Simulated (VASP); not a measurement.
# GaAs (Amm2) in VASP: further runs

One crystal, GaAs, is run at these levels: PBE+D4, PBE+TS; tasks: relaxation of cell and atoms.

Everything below comes from runs of VASP 6.6.1. Logs are shortened: lines on timing, memory, paths and dates and some standing lists are left out, and cuts for length are marked.

## Step 1: Starting point

It takes space group Amm2 (No. 38, orthorhombic). The conventional cell has a = 5.456 Å, b = 4.909 Å, c = 4.154 Å, α = 90.00°, β = 90.00°, γ = 90.00°. Around Ga (site symmetry mm2) lie 1 As at 1.84 Å. As (site symmetry mm2) has 1 Ga at 1.84 Å as nearest neighbours.

The cell was built by a generator and needn't be a form met in nature.

## Step 2: Relaxation of cell and atoms, PBE+D4

Input file INCAR:

```
PREC = Accurate
ENCUT = 600
EDIFF = 1E-6
ISMEAR = -1
SIGMA = 0.05
LREAL = False
LASPH = True
NELM = 60
ALGO = Normal
ISIF = 3
LWAVE = False
LCHARG = False
GGA = PE
IVDW = 13
IBRION = 2
NSW = 60
EDIFFG = -0.01
```

Input file KPOINTS:

```
regular mesh
0
Gamma
  5 8 8
```

Input file POSCAR:

```
GaAs
1.0
    5.4563277200      0.0000000000      0.0000000000
    0.0000000000      2.4542578700      2.0771624700
    0.0000000000     -2.4542578700      2.0771624700
Ga As
1 1
Direct
    0.0000000000      0.1380064600      0.1380064600
    0.0000000000      0.6942999900      0.6942999900
```

Potentials or basis: VASP PAW PBE potentials, release 64 (Ga_d, As).

Command:

```console
$ cat potpaw_PBE.64/Ga_d/POTCAR potpaw_PBE.64/As/POTCAR > POTCAR
$ mpirun -np 1 vasp_std > vasp.out
```

OUTCAR:

```text
PREC = Accurate
   ENCUT = 600
   EDIFF = 1E-6
   ISMEAR = -1
   LREAL = False
   LASPH = True
   NELM = 60
   ISIF = 3
   GGA = PE
   IVDW = 13
   IBRION = 2
   NSW = 60
   EDIFFG = -0.01

 ion  position               nearest neighbor table
   1  0.000  0.138  0.138-   2 1.84   2 2.31   2 2.47   2 2.47
   2  0.000  0.694  0.694-   1 1.84   1 2.31   1 2.47   1 2.47

  LATTYP: Found a base centered orthorhombic cell.
 ALAT       =     4.1543249400
 B/A-ratio  =     1.1815435265
 C/A-ratio  =     1.3134089891

  Lattice vectors:

 A1 = (   0.0000000000,   2.4542578700,   2.0771624700)
 A2 = (   0.0000000000,  -2.4542578700,   2.0771624700)
 A3 = (   5.4563277200,   0.0000000000,   0.0000000000)

Analysis of symmetry for initial positions (statically):
=====================================================================
 Subroutine PRICEL returns:
 Original cell was already a primitive cell.

 Routine SETGRP: Setting up the symmetry group for a
 base centered orthorhombic supercell.

 Subroutine GETGRP returns: Found  4 space group operations
 (whereof  4 operations were pure point group operations)
 out of a pool of  8 trial point group operations.

The static configuration has the point symmetry C_2v.

Analysis of symmetry for dynamics (positions and initial velocities):
=====================================================================
 Subroutine PRICEL returns:
 Original cell was already a primitive cell.

 Routine SETGRP: Setting up the symmetry group for a
 base centered orthorhombic supercell.

 Subroutine GETGRP returns: Found  4 space group operations
 (whereof  4 operations were pure point group operations)
 out of a pool of  8 trial point group operations.

The dynamic configuration has the point symmetry C_2v.

 Subroutine INISYM returns: Found  4 space group operations
 (whereof  4 operations are pure point group operations),
 and found     1 'primitive' translations

----------------------------------------------------------------------------------------

                                     Primitive cell

  volume of cell :      55.6315

  direct lattice vectors                    reciprocal lattice vectors
     5.456327720  0.000000000  0.000000000     0.183273449  0.000000000  0.000000000
     0.000000000  2.454257870  2.077162470     0.000000000  0.203727573  0.240712995
     0.000000000 -2.454257870  2.077162470     0.000000000 -0.203727573  0.240712995

  length of vectors
     5.456327720  3.215273802  3.215273802     0.183273449  0.315353247  0.315353247

  position of ions in fractional coordinates (direct lattice)
     0.000000000  0.138006460  0.138006460
     0.000000000  0.694299990  0.694299990

  ion indices of the primitive-cell ions
   primitive index   ion index
                 1           1
                 2           2

----------------------------------------------------------------------------------------

 KPOINTS: regular mesh

Automatic generation of k-mesh.
 Grid dimensions read from file:
 generate k-points for:    5    8    8

 Generating k-lattice:

  Cartesian coordinates                     Fractional coordinates (reciprocal lattice)
     0.036654690  0.000000000  0.000000000     0.200000000  0.000000000  0.000000000
     0.000000000  0.025465947  0.030089124     0.000000000  0.125000000  0.000000000
     0.000000000 -0.025465947  0.030089124     0.000000000  0.000000000  0.125000000

  Length of vectors
     0.036654690  0.039419156  0.039419156

  Shift w.r.t. Gamma in fractional coordinates (k-lattice)
     0.000000000  0.000000000  0.000000000

 Subroutine IBZKPT returns following result:
 ===========================================

 Found     63 irreducible k-points:

 Following reciprocal coordinates:
            Coordinates               Weight
  0.000000  0.000000  0.000000      1.000000
  0.200000  0.000000  0.000000      2.000000
  0.400000  0.000000  0.000000      2.000000
  0.000000  0.125000 -0.000000      4.000000
  0.200000  0.125000 -0.000000      8.000000
  0.400000  0.125000 -0.000000      8.000000
[... 16 lines left out ...]
  0.200000  0.375000  0.125000      8.000000
  0.400000  0.375000  0.125000      8.000000
 [... further k-points ...]
   k-points           NKPTS =     63   k-points in BZ     NKDIM =     63   number of bands    NBANDS=     13
   number of dos      NEDOS =    301   number of ions     NIONS =      2
   total plane-waves  NPLWV =  37632
   dimension x,y,z NGX =    48 NGY =   28 NGZ =   28
   dimension x,y,z NGXF=    96 NGYF=   56 NGZF=   56
   ions per type =               1   1
   NGX,Y,Z   is equivalent  to a cutoff of  14.62, 14.48, 14.48 a.u.
   NGXF,Y,Z  is equivalent  to a cutoff of  29.25, 28.95, 28.95 a.u.
 SYSTEM =  unknown system
   PREC   = accura    normal or accurate (medium, high low for compatibility)
   ISTART =      0    job   : 0-new  1-cont  2-samecut
   ICHARG =      2    charge: 1-file 2-atom 10-const
   ISPIN  =      1    spin polarized calculation?
   LNONCOLLINEAR =      F non collinear calculations
   LSORBIT =      F    spin-orbit coupling
   LASPH  =      T    aspherical Exc in radial PAW
   ENCUT  =  600.0 eV  44.10 Ry    6.64 a.u.  10.90  6.42  6.42*2*pi/ulx,y,z
   NELM   =     60;   NELMIN=  2; NELMDL= -5     # of ELM steps
   EDIFF  = 0.1E-05   stopping-criterion for ELM
   LREAL  =      F    real-space projection
   EDIFFG = -.1E-01   stopping-criterion for IOM
   NSW    =     60    number of steps for IOM
   IBRION =      2    ionic relax: 0-MD 1-quasi-New 2-CG
   NFREE  =      1    steps in history (QN), initial steepest desc. (CG)
   ISIF   =      3    stress and relaxation
   ISYM   =      2    0-nonsym 1-usesym 2-fastsym
   POTIM  = 0.5000    time-step for ionic-motion
   TEBEG  =    0.0;   TEEND  =   0.0 temperature during run
   PSTRESS=    0.0 pullay stress
   NELECT =      18.0000    total number of electrons
   NUPDOWN=      -1.0000    fix difference up-down
   EMIN   =  10.00;   EMAX   =-10.00  energy-range for DOS
   EFERMI =   0.00;   METHOD = LEGACY
   ISMEAR =    -1;   SIGMA  =   0.05  broadening in eV -4-tet -1-fermi 0-gaus
   EFERMI_NEDOS =   21; number of points for ismear=-14 and -15
   IALGO  =     38    algorithm
   IMIX   =      4    mixing-type and parameters
     AMIX     =   0.40;   BMIX     =  1.00
     AMIX_MAG =   1.60;   BMIX_MAG =  1.00
  volume/ion in A,a.u.               =      27.82       187.71
  Fermi-wavevector in a.u.,A,eV,Ry     =   1.123894  2.123851 17.186028  1.263137
  Thomas-Fermi vector in A             =   2.260563
   LORBIT       =      0    0 simple, 1 ext, 2 COOP (PROOUT), +10 PAW based schemes
   GGA     = PE    functional components
   LHFCALC =     F    Hartree Fock is set to
   AEXX    =    0.0000 exact exchange contribution
   IVDW    =    13    specifies the selected vdW correction
   LEPSILON=     F    determine dielectric tensor
   LRPA    =     F    only Hartree local field effects (RPA)
 conjugate gradient relaxation of ions
 non-spin polarized calculation
  energy-cutoff  :      600.00
  volume of cell :       55.63
 maximum number of plane-waves:      1880
 NGX is ok and might be reduce to    48
   NGX = 21   NGY = 13   NGZ = 13

--------------------------------------- Ionic step        1  -------------------------------------------

 number of electron      18.0000003 magnetization

 Free energy of the ion-electron system (eV)
  ---------------------------------------------------
  ext. energy  EPLUGINS =         0.00000000
  ---------------------------------------------------
  free energy    TOTEN  =        -3.38584132 eV

  energy without entropy =       -3.38045804  energy(sigma->0) =       -3.38314968

------------------------ aborting loop because EDIFF is reached ----------------------------------------

  DFT-D4 for vdW energy calculation

  Edisp (eV):   -0.62941
[... 105 lines left out ...]
  FREE ENERGIE OF THE ION-ELECTRON SYSTEM (eV)
  ---------------------------------------------------
  free  energy   TOTEN  =        -4.7055346530 eV

  energy  without entropy=       -4.6985123550  energy(sigma->0) =       -4.70202350

 E-fermi :  -0.9232     XC(G=0):  -6.1874

 val. band max:       -0.9273108191   @ k =   0.0000   0.3750   0.3750
 cond. band min:      -0.9129153982   @ k =   0.2000  -0.3750   0.3750
 fundamental gap:      0.0143954209
 Fermi energy:        -0.9232077950

 k-point     1 :       0.0000    0.0000    0.0000
  band No.  band energies     occupation
      1     -16.0511      2.00000
      2     -15.9335      2.00000
      3     -15.9266      2.00000
      4     -15.9223      2.00000
      5     -15.9200      2.00000
      6     -11.5486      2.00000
      7      -3.5854      2.00000
      8      -2.0180      2.00000
      9      -1.8987      2.00000
     10      -1.4457      1.99994
     11       1.6423      0.00000
     12       3.1393      0.00000
     13       4.0837      0.00000
[... 354 lines left out ...]
  band No.  band energies     occupation
      1     -16.0344      2.00000
      2     -15.9348      2.00000
      3     -15.9282      2.00000
      4     -15.9242      2.00000
      5     -15.9121      2.00000
      6     -11.0818      2.00000
      7      -5.8930      2.00000
      8      -2.4675      2.00000
      9      -1.7749      2.00000
     10      -0.0078      0.00000
     11       1.7318      0.00000
     12       3.2016      0.00000
     13       5.6446      0.00000

 [... further k-points ...]

[... ionic steps 4 to 33 ...]

--------------------------------------- Ionic step       34  -------------------------------------------

 number of electron      18.0000007 magnetization

------------------------ aborting loop because EDIFF is reached ----------------------------------------
[... 75 lines left out ...]
--------------------------------------- Ionic step       36  -------------------------------------------

 number of electron      18.0000007 magnetization

 Free energy of the ion-electron system (eV)
  ---------------------------------------------------
  ext. energy  EPLUGINS =         0.00000000
  ---------------------------------------------------
  free energy    TOTEN  =        -7.23868828 eV

  energy without entropy =       -7.23719373  energy(sigma->0) =       -7.23794101

 E-fermi :   2.1806     XC(G=0):  -8.1232

 val. band max:        2.0208699439   @ k =   0.0000   0.5000   0.5000
 cond. band min:       2.2371368676   @ k =   0.0000  -0.3750   0.2500
 fundamental gap:      0.2162669237
 Fermi energy:         2.1805632828

 k-point     1 :       0.0000    0.0000    0.0000
  band No.  band energies     occupation
      1     -13.5646      2.00000
      2     -13.4502      2.00000
      3     -13.4497      2.00000
      4     -13.3877      2.00000
      5     -13.3871      2.00000
      6     -10.2321      2.00000
      7       0.4433      2.00000
      8       0.4676      2.00000
      9       0.6498      2.00000
     10       1.3413      2.00000
     11       5.7534      0.00000
     12       5.7965      0.00000
     13       5.9007      0.00000
[... 354 lines left out ...]
  band No.  band energies     occupation
      1     -13.5311      2.00000
      2     -13.4477      2.00000
      3     -13.4073      2.00000
      4     -13.4004      2.00000
      5     -13.3916      2.00000
      6      -9.1528      2.00000
      7      -3.7804      2.00000
      8      -0.8669      2.00000
      9      -0.2843      2.00000
     10       4.1631      0.00000
     11       4.5838      0.00000
     12       7.0223      0.00000
     13       8.2277      0.00000

 [... further k-points ...]

------------------------ aborting loop because EDIFF is reached ----------------------------------------

  DFT-D4 for vdW energy calculation

  Edisp (eV):   -0.60588
[... 25 lines left out ...]
  FREE ENERGIE OF THE ION-ELECTRON SYSTEM (eV)
  ---------------------------------------------------
  free  energy   TOTEN  =        -7.8445675283 eV

  energy  without entropy=       -7.8430729729  energy(sigma->0) =       -7.84382025

 reached required accuracy - stopping structural energy minimisation
```

It took 7.6 min on 1 thread of Intel Xeon 6975P-C (Granite Rapids), shared host; peak memory 0.24 GiB.

What came out:

```yaml
Free_energy: -7.8446 eV
Relaxed_volume: 30.18 Å³/atom
Relaxed_cell: a = 4.240 Å, b = 4.033 Å, c = 4.033 Å, α = 61.08°, β = 90.00°, γ = 90.00°
Space_group_after_relaxing_to_0.05_Å: Amm2 (No. 38)
Energy_gained_by_relaxing: 1914.7 meV/atom
Ionic_steps: 36
Pressure_after_relaxing: 0.0 GPa
Largest_force_after_relaxing: 0.004 eV/Å
Band_gap_on_the_k_mesh: none (metal or under the smearing width)
Dispersion_energy_per_atom: -0.303 eV
```

Forces in eV/Å, atoms in the order of the input:
```
Ga   0.000  0.000 -0.004
As   0.000  0.000  0.004
```

Step by step:
```tsv
step	energy change (eV)	largest force (eV/Å)	pressure (GPa)	volume (Å³)
1	0.0000	12.6109	37.10	55.63
2	-0.3758	8.7112	3.10	114.12
3	-0.6903	7.9305	3.25	110.49
4	6.2257	0.2283	-22.13	152.38
5	-1.1546	0.1115	-7.36	123.89
6	-1.5257	0.8119	-5.16	119.09
7	-1.6105	1.7603	-3.41	115.80
8	-2.4683	2.1371	-3.76	98.70
9	-3.3984	1.7976	-1.57	80.02
10	2.7556	8.8535	77.72	48.73
11	-3.3706	2.6097	0.22	77.65
12	-3.0613	0.4220	14.15	62.86
13	-3.4538	2.4193	2.45	73.38
14	-3.6426	0.6179	3.11	69.98
15	-3.6543	0.0902	2.64	70.63
16	-3.7045	0.0920	1.02	72.40
17	-3.7280	0.0711	-0.74	74.58
18	-3.7404	0.1811	-0.66	74.12
19	-3.7532	0.5073	-0.36	72.73
20	-3.7621	0.3455	-0.30	71.96
21	-3.7694	0.0280	-0.09	70.56
22	-3.7749	0.0915	-0.24	70.44
23	-3.7780	0.2966	-0.49	70.24
24	-3.7816	0.2458	-0.59	69.92
25	-3.7900	0.0974	-0.92	68.95
26	-3.7950	0.1774	-1.54	66.97
27	-3.7998	0.2180	-1.34	66.10
28	-3.8089	0.3430	-0.58	63.55
29	-3.8100	0.4045	-0.20	62.34
30	-3.8151	0.3096	-0.09	61.99
31	-3.8241	0.0073	0.28	60.95
32	-3.8249	0.1298	0.44	60.51
33	-3.8290	0.0525	0.07	60.44
34	-3.8293	0.0298	-0.06	60.41
35	-3.8293	0.0307	-0.06	60.42
36	-3.8293	0.0041	0.03	60.37
```

Final structure:
```cif
data_structure
_symmetry_space_group_name_H-M 'P 1'
_symmetry_Int_Tables_number 1
_cell_length_a 4.2400
_cell_length_b 4.0332
_cell_length_c 4.0332
_cell_angle_alpha 61.079
_cell_angle_beta 90.000
_cell_angle_gamma 90.000
_cell_volume 60.37
loop_
_atom_site_label
_atom_site_type_symbol
_atom_site_fract_x
_atom_site_fract_y
_atom_site_fract_z
_atom_site_occupancy
Ga1 Ga 0.00000 0.24824 0.24824 1
As1 As 0.00000 0.58407 0.58407 1
```

Levels at points of the mesh, in eV from the Fermi level:
```
           k point  band 6  band 7  band 8  band 9  band 10  band 11  band 12  band 13
(0.00, 0.00, 0.00)  -12.41   -1.74   -1.71   -1.53    -0.84     3.57     3.62     3.72
(0.00, 0.50, 0.00)  -11.01   -7.41   -3.01   -0.21     0.80     2.99     5.83     6.28
(0.00, 0.50, 0.50)  -10.94   -7.36   -3.21   -0.16     0.48     3.04     5.92     6.38
```

## Step 3: Relaxation of cell and atoms, PBE+TS

Edit INCAR of step 2 so:

```diff
@@ -13,3 +13,3 @@
 GGA = PE
-IVDW = 13
+IVDW = 2
 IBRION = 2
```

KPOINTS is that of step 2.

POSCAR is that of step 2.

Potentials or basis: VASP PAW PBE potentials, release 64 (Ga_d, As).

Command:

```console
$ cat potpaw_PBE.64/Ga_d/POTCAR potpaw_PBE.64/As/POTCAR > POTCAR
$ mpirun -np 1 vasp_std > vasp.out
```

Run time: 7.1 min. Hardware: 1 thread of Intel Xeon 6975P-C (Granite Rapids), shared host; peak memory 0.23 GiB.

Results (log left out):

- Free energy: -7.7211 eV
- Relaxed volume: 30.68 Å³/atom
- Relaxed cell: a = 4.270 Å, b = 4.052 Å, c = 4.052 Å, α = 61.07°, β = 90.00°, γ = 90.00°
- Space group after relaxing (to 0.05 Å): Amm2 (No. 38)
- Energy gained by relaxing: 1993.6 meV/atom
- Ionic steps: 37
- Pressure after relaxing: 0.0 GPa
- Band gap on the k mesh: none (metal or under the smearing width)
- Hirshfeld charges: Ga +0.17; As -0.17 e
- Dispersion energy per atom: -0.237 eV

Forces on the atoms (eV/Å):
```
Ga   0.000  0.000 -0.003
As   0.000  0.000  0.003
```

The path:
| step | energy change (eV) | largest force (eV/Å) | pressure (GPa) | volume (Å³) |
| --- | --- | --- | --- | --- |
| 1 | 0.0000 | 12.6044 | 37.38 | 55.63 |
| 2 | -0.5037 | 8.4745 | 2.77 | 114.65 |
| 3 | -0.8439 | 7.8187 | 2.53 | 110.77 |
| 4 | -1.0806 | 7.3587 | 2.36 | 107.80 |
| 5 | -1.8596 | 6.1081 | 2.49 | 93.74 |
| 6 | -1.2693 | 0.2400 | -11.10 | 113.67 |
| 7 | -2.7159 | 0.1925 | -6.17 | 102.78 |
| 8 | -2.7638 | 0.0806 | -5.56 | 101.44 |
| 9 | -2.7777 | 0.5006 | -4.80 | 99.93 |
| 10 | -3.5942 | 0.0847 | -3.74 | 84.48 |
| 11 | -3.7984 | 0.9596 | -0.26 | 76.71 |
| 12 | -3.8669 | 0.4150 | 0.51 | 74.84 |
| 13 | -3.8840 | 0.1484 | 1.10 | 73.26 |
| 14 | -3.8950 | 0.1033 | -1.32 | 74.72 |
| 15 | -3.9043 | 0.1087 | -0.29 | 74.16 |
| 16 | -3.9116 | 0.0504 | -0.49 | 73.54 |
| 17 | -3.9278 | 0.1151 | -1.16 | 71.64 |
| 18 | -3.9298 | 0.4135 | -2.51 | 67.67 |
| 19 | -3.9338 | 0.2282 | -1.67 | 70.21 |
| 20 | -3.9363 | 0.2326 | -1.63 | 69.85 |
| 21 | -3.9433 | 0.2447 | -1.46 | 68.77 |
| 22 | -3.9548 | 0.2669 | -1.06 | 66.62 |
| 23 | -3.9630 | 0.2982 | -0.06 | 62.38 |
| 24 | -3.9633 | 0.2917 | -0.37 | 63.62 |
| 25 | -3.9682 | 0.2740 | -0.30 | 63.25 |
| 26 | -3.9792 | 0.2191 | 0.12 | 62.14 |
| 27 | -3.9815 | 0.1046 | 1.13 | 59.92 |
| 28 | -3.9839 | 0.1503 | 0.75 | 60.81 |
| 29 | -3.9870 | 0.0306 | 0.06 | 61.14 |
| 30 | -3.9870 | 0.0283 | 0.02 | 61.15 |
| 31 | -3.9871 | 0.0048 | 0.05 | 61.17 |
| 32 | -3.9871 | 0.0089 | 0.04 | 61.18 |
| 33 | -3.9871 | 0.0061 | 0.07 | 61.22 |
| 34 | -3.9871 | 0.0020 | 0.01 | 61.36 |
| 35 | -3.9871 | 0.0007 | 0.04 | 61.30 |
| 36 | -3.9871 | 0.0035 | -0.03 | 61.37 |
| 37 | -3.9871 | 0.0030 | 0.00 | 61.37 |

Final structure:
```cif
data_structure
_symmetry_space_group_name_H-M 'P 1'
_symmetry_Int_Tables_number 1
_cell_length_a 4.2702
_cell_length_b 4.0522
_cell_length_c 4.0522
_cell_angle_alpha 61.066
_cell_angle_beta 90.000
_cell_angle_gamma 90.000
_cell_volume 61.37
loop_
_atom_site_label
_atom_site_type_symbol
_atom_site_fract_x
_atom_site_fract_y
_atom_site_fract_z
_atom_site_occupancy
Ga1 Ga 0.00000 0.24828 0.24828 1
As1 As 0.00000 0.58403 0.58403 1
```

Levels at points of the mesh, in eV from the Fermi level:
```csv
k point,band 6,band 7,band 8,band 9,band 10,band 11,band 12,band 13
"(0.00, 0.00, 0.00)",-12.33,-1.71,-1.70,-1.52,-0.91,3.58,3.61,3.72
"(0.00, 0.50, 0.00)",-10.96,-7.34,-2.98,-0.20,0.79,2.97,5.83,6.27
"(0.00, 0.50, 0.50)",-10.89,-7.29,-3.17,-0.16,0.48,3.02,5.92,6.36
```

Caveat: atom-pairwise D2, TS and ULG terms overbind metals.

## Step 4: For comparison

An earlier run on the cell as given: functional PBE; potentials or basis VASP PAW PBE potentials, release 64 (Ga_d, As); cutoff 520 eV; k mesh 5 × 8 × 8; occupations fermi-dirac, width 0.05 eV; no spin polarisation.

* Pressure: 38.8 GPa
* Largest force: 12.616 eV/Å
* Band gap on the k mesh: none (metal or under the smearing width)

## Step 5: Overview

| task | level | cell | cutoff (eV) | gap on the mesh (eV) | pressure (GPa) | relaxed volume (Å³/atom) |
| --- | --- | --- | --- | --- | --- | --- |
| relaxation of cell and atoms | PBE+D4 | relaxed | 600 | none | 0.0 | 30.18 |
| relaxation of cell and atoms | PBE+TS | relaxed | 600 | none | 0.0 | 30.68 |
| single point | PBE | as given | 520 | none | 38.8 | - |

Alike in all rows: potentials or basis VASP PAW PBE potentials, release 64 (Ga_d, As); no spin polarisation; k mesh 5 × 8 × 8; smearing fermi-dirac 0.05 eV.

Caveats: atom-pairwise D2, TS and ULG terms overbind metals (some runs); the pressure on the cell as given is tens of GPa (some runs); this functional lacks dispersion, which binds the layers, so the pressure and a relaxed spacing across them are unreliable (some runs); forces of over 1 eV/Å show positions far from the minimum, so gaps and moduli don't describe the material at rest (some runs).

Absolute energies hang on the potentials; compare differences alone.
